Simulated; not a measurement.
This AlGa3N4 structure is the end of a relaxation. The cell was found from a structure generator's guess, not taken from experiment.

These are results of DFT PBE, scalar-relativistic, plane waves, PAW, not measurements. Cutoff 420 eV, Γ-centred mesh, Gaussian smearing, no spin polarisation.

```
Al Ga N
1.0
     4.22293    0.00000    0.00000
     0.00000    4.22293    0.00000
     0.00000    0.00000    4.22293
Al Ga N
1 3 4
Cartesian
  0.0000 0.0000 0.0000
  2.1115 0.0000 2.1115
  2.1115 2.1115 0.0000
  0.0000 2.1115 2.1115
  0.0000 2.1115 0.0000
  2.1115 2.1115 2.1115
  0.0000 0.0000 2.1115
  2.1115 0.0000 0.0000
```

Formation energies are uncorrected and refer to the elements' standard structures at the same level (N₂ as a molecule).

Q: Find its symmetry and describe it.

A: Pm-3m (No. 221), with Al and Ga ordered on rock salt sites. Conventional cell: a = 4.223 Å. Al is surrounded by 6 N at 2.11 Å; around Ga lie 6 N at 2.11 Å; N on a site of symmetry 4/mmm has 2 Al at 2.11 Å and 4 Ga at 2.11 Å; N on a site of symmetry m-3m has 6 Ga at 2.11 Å.

Q: What is its formation energy per atom?

A: −0.246 eV/atom.

Q: Is it a metal?

A: No, the gap on the 6×6×6 mesh is 0.72 eV.

The last run used a 6×6×6 mesh for its 8-atom cell and Gaussian smearing of 0.02 eV. Kohn–Sham gaps at this level usually fall short of measured ones. Symmetry constrained the relaxation, so the result can be a saddle point. Another cell of AlGa3N4 relaxed alike, in P-4m2, lies 0.42 eV/atom lower, so this cell isn't the stable form at this level.

Wall time of the runs with 8 atoms in the input, where recorded: PBE single point (2 runs), 3 to 13 s each; PBE cell relaxation (3 runs), 20 to 41 s each. They ran on one thread of Intel Xeon Platinum 8259CL (Skylake/Cascade Lake). Launch command: `dft run input.yaml --threads 1 --pin off --max-ram 2560MiB --backend cpu --events-out ev --progress --plain --runs-dir out`. This isn't a like-for-like benchmark. The hosts were shared with other jobs. The program was a development build.
